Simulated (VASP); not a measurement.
## VASP inputs for Mg₂Sn (strained antifluorite)

INCAR

```
PREC = Accurate
ALGO = Normal
LWAVE = .FALSE.
ISIF = 2
LREAL = .FALSE.
SIGMA = 0.02
METAGGA = R2SCAN
NBANDS = 16
NELM = 120
IBRION = -1
NSW = 0
EDIFF = 1E-7
ENCUT = 520
LCHARG = .FALSE.
LASPH = .TRUE.
ISMEAR = -1
```

KPOINTS

```
KPOINTS created by Atomic Simulation Environment
0
Gamma
6 6 6
0 0 0
```

KPOINTS_OPT

```
special points
7
Reciprocal
0.0000000000 0.0000000000 0.0000000000 1
0.5000000000 0.0000000000 0.5000000000 1
0.6250000000 0.2500000000 0.6250000000 1
0.3750000000 0.3750000000 0.7500000000 1
0.5000000000 0.5000000000 0.5000000000 1
0.5000000000 0.2500000000 0.7500000000 1
0.0000000000 0.5000000000 0.5000000000 1
```

POSCAR

```
Sn Mg
 1.0000000000000000
     0.0000000000000000    3.3799352820999999    3.4813333405000000
     3.3799352820999999    0.0000000000000000    3.4813333405000000
     3.3799352820999999    3.3799352820999999    0.0000000000000000
 Sn  Mg
   1   2
Cartesian
  0.0000000000000000  0.0000000000000000  0.0000000000000000
  1.6899676410499997  1.6899676410499997  1.7406666702500000
  5.0699029231499990  5.0699029231499990  5.2220000107499995
```

VASP ran with the recommended PBE PAW datasets (18 valence electrons in the cell).

Task: Estimate the main results of this run.

Result: gap between bands v and c -0.02 eV (bands overlap: a metal); least direct gap 1.73 eV; pressure -1.5 GPa.

Band v is the last that the valence electrons fill when counted band by band, and c is the next. Levels in eV from the top of v:

```
point    v−1      v      c   c+1
    Γ   0.00   0.00   1.77  2.24
    X  -2.29  -2.22  -0.02  0.35
    K  -3.57  -1.76   0.77  3.06
    L  -1.01  -0.81   0.92  2.37
    W  -3.77  -2.75   2.96  3.19
```

Cost: the r2SCAN single point behind this (3 atoms in its input) needed 93 s of wall time on one MPI rank of Intel Xeon Platinum 8488C. Command: `mpirun -np 1 vasp_std`. The host was shared with other jobs, which can slow a run.
